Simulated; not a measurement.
Molecular dynamics on a 2×2×2 supercell (16 atoms) of ScAs (rocksalt), relaxed with r2SCAN. Forces come from PBEsol: a Nosé-Hoover thermostat at fixed volume, 2200 K, steps of 2 fs. Classical nuclei, no spin polarisation; a few dozen steps show the first response, not equilibrium.

```yaml
crystal:
  lattice:
    - [0.0, 5.4742866868, 5.4742866868]
    - [5.4742866868, 0.0, 5.4742866868]
    - [5.4742866868, 5.4742866868, 0.0]
  atoms:
    - { symbol: Sc, position: [0.0, 0.0, 0.0] }
    - { symbol: As, position: [0.25, 0.25, 0.25] }
    - { symbol: Sc, position: [0.0, 0.0, 0.5] }
    - { symbol: As, position: [0.25, 0.25, 0.75] }
    - { symbol: Sc, position: [0.0, 0.5, 0.0] }
    - { symbol: As, position: [0.25, 0.75, 0.25] }
    - { symbol: Sc, position: [0.0, 0.5, 0.5] }
    - { symbol: As, position: [0.25, 0.75, 0.75] }
    - { symbol: Sc, position: [0.5, 0.0, 0.0] }
    - { symbol: As, position: [0.75, 0.25, 0.25] }
    - { symbol: Sc, position: [0.5, 0.0, 0.5] }
    - { symbol: As, position: [0.75, 0.25, 0.75] }
    - { symbol: Sc, position: [0.5, 0.5, 0.0] }
    - { symbol: As, position: [0.75, 0.75, 0.25] }
    - { symbol: Sc, position: [0.5, 0.5, 0.5] }
    - { symbol: As, position: [0.75, 0.75, 0.75] }
kpoints:
  mp_grid: { grid: [2, 2, 2] }
hamiltonian:
  xc: pbesol
scf:
  occupations: { method: fermi_dirac, width: 0.19 }
md:
  ensemble: nvt_nose_hoover
  temperature: 2200
  timestep: 2.0
  n_steps: 20
  initial_velocities: maxwell_boltzmann
  seed: 9259
```

Run as `dft run input.yaml --threads 4 --pin off --max-ram 3686MiB --backend cpu --events-out ev --progress --plain --runs-dir out`. It took 92 s on 4 threads of Arm Neoverse V1, with other jobs on the host; peak host memory 1.5 GiB.

Task: How do temperature and energy develop?

Result: The temperature goes from 2200 K to 443 K in 40 fs. The thermostat hasn't had time to restore it. The atoms start on their lattice sites with kinetic energy alone, so much of it first passes into potential energy. By the last step the atoms have moved 0.26 Å in the root mean square, the drift of the whole cell taken out, 0.36 Å at most.
```csv
step,t (fs),T (K),free energy F from step 0 (meV/atom),kinetic energy (meV/atom),largest force (eV/Å)
0,0,2200,0.0,266.6,0.00
1,2,2190,1.2,265.4,0.21
2,4,2161,4.7,261.9,0.43
3,6,2112,10.6,256.0,0.66
4,8,2045,18.8,247.8,0.90
5,10,1959,29.2,237.4,1.15
6,12,1857,41.6,225.1,1.41
7,14,1741,55.8,211.0,1.68
8,16,1613,71.5,195.4,1.95
9,18,1476,88.2,178.8,2.23
10,20,1334,105.6,161.6,2.50
11,22,1191,123.2,144.3,2.75
12,24,1051,140.4,127.4,2.98
13,26,919,156.7,111.3,3.19
14,28,798,171.7,96.7,3.35
15,30,692,184.8,83.8,3.48
16,32,603,195.8,73.1,3.55
17,34,534,204.5,64.7,3.58
18,36,485,210.8,58.7,3.55
19,38,455,214.7,55.1,3.48
20,40,443,216.5,53.7,3.36
```

Positions (Å) and forces (eV/Å) at step 20:
```
Sc   0.006   0.342   0.143    -0.109  -1.833  -0.840
As   2.833   2.895   2.478    -0.353  -1.321   2.290
Sc   2.634   2.799   0.063     0.100  -1.049  -1.670
As   5.668   5.398   2.691    -1.035   0.986   0.677
Sc   2.848  -0.106   3.009    -1.590   0.325  -0.872
As   5.172   2.785   5.378     1.887   0.786   0.145
Sc   5.518   2.839   2.572     0.165  -0.970   0.428
As   8.317   5.377   5.635    -0.838   0.460  -0.187
Sc  -0.014   2.978   2.891     0.885  -1.709  -1.144
As   2.540   5.344   5.673     1.310   0.681  -0.757
Sc   2.687   5.394   2.833     0.060   0.965   0.316
As   5.767   8.280   5.387    -3.263  -0.062   0.813
Sc   2.634   2.543   5.479     1.689   0.506  -0.004
As   5.224   5.428   8.043     2.542   1.519   0.407
Sc   5.356   5.379   5.340     0.016   0.689   0.291
As   8.411   8.125   8.249    -1.464   0.029   0.107
```
